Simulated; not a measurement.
**TiTe (zincblende): equation of state**

One table from this session's results is given with a row withheld; the runs are named, their logs left out.

Program: an electronic-structure code. Level of theory: DFT r²SCAN, scalar-relativistic, plane waves, PAW. These are calculated values, not measurements.

### The system as given

It takes space group F-43m (No. 216, cubic). The conventional cell has a = 6.484 Å, b = 6.484 Å, c = 6.484 Å, α = 90.00°, β = 90.00°, γ = 90.00°. Ti (site symmetry -43m) is surrounded by 4 Te at 2.81 Å. Around Te (site symmetry -43m) lie 4 Ti at 2.81 Å.

As a file:

```xyz
2
Lattice="0.0000 3.2421 3.2421 3.2421 0.0000 3.2421 3.2421 3.2421 0.0000" Properties=species:S:1:pos:R:3 pbc="T T T"
Ti    0.0000    0.0000    0.0000
Te    1.6211    1.6211    1.6211
```

This cell comes from an earlier session at r²SCAN: 34.080 Å³/atom at 0.02 GPa, on a 10×10×10 mesh.

Volume factors to run: 0.980, 1.020, 0.960, 1.040, 1.070.

The first run:

Contents of input.yaml:

```yaml
crystal:
  lattice:
    - [0.0, 3.220377173, 3.220377173]
    - [3.220377173, 0.0, 3.220377173]
    - [3.220377173, 3.220377173, 0.0]
  atoms:
    - { symbol: Ti, position: [0.0, 0.0, 0.0], spin: 1.83 }
    - { symbol: Te, position: [0.25, 0.25, 0.25] }
basis:
  ecutwfc: 500
  ecutrho_ratio: 4
kpoints:
  mp_grid: { grid: [10, 10, 10] }
hamiltonian:
  xc: r2scan
scf:
  occupations: { method: gaussian, width: 0.05 }
output:
  forces: true
  stress: true
  eigenvalues: true
  populations: true
magnetization:
  spin_polarized: true
```

On the command line:

```bash
dft run input.yaml --threads 2 --pin off --max-ram 2662MiB --backend cpu --events-out ev --progress --plain --runs-dir out
```

Steps of the session up to this table: Volume × 0.980; Scaling the volume by 1.020; Volume × 0.960; Volume × 1.040; Volume × 1.070.

One of the session's tables, all rows but one given; the rest of the session is left out.

It belongs to the step «Energy and pressure against volume». 

```
volume (Å³/atom)  energy (meV/atom)  pressure (GPa)  moment of atom 1 (μB)
          32.716               6.69            1.49                   1.63
          33.398               1.77            0.75                   1.65
          34.080               0.00            0.02                   1.66
          34.761                  ?               ?                      ?
          35.443               5.76           -1.36                   1.68
          36.465              17.38           -2.26                   1.70
```

Estimate the missing values for volume (Å³/atom) = 34.761.

Worked estimate for «energy (meV/atom)». A straight line through the neighbours (34.080, 0.00) and (35.443, 5.76) gives 0.00 + (5.76 − 0.00) × (34.761 − 34.080) / (35.443 − 34.080) = 2.88; a parabola fitted to 4 rows on both sides gives 1.44.

The run gave: energy (meV/atom): 1.39; pressure (GPa): -0.70; moment of atom 1 (μB): 1.67. In «energy (meV/atom)» the line misses by +1.49 and the parabola by +0.05.

Caveats from the session: Warnings in the runs' records: stability check not made.

Run times: 6 of the runs behind this (inputs of 2 atoms) took 26 to 77 s of wall time each (median 28 s), on 2 threads of Arm Neoverse V2. The hosts were shared, and the program was a development build.
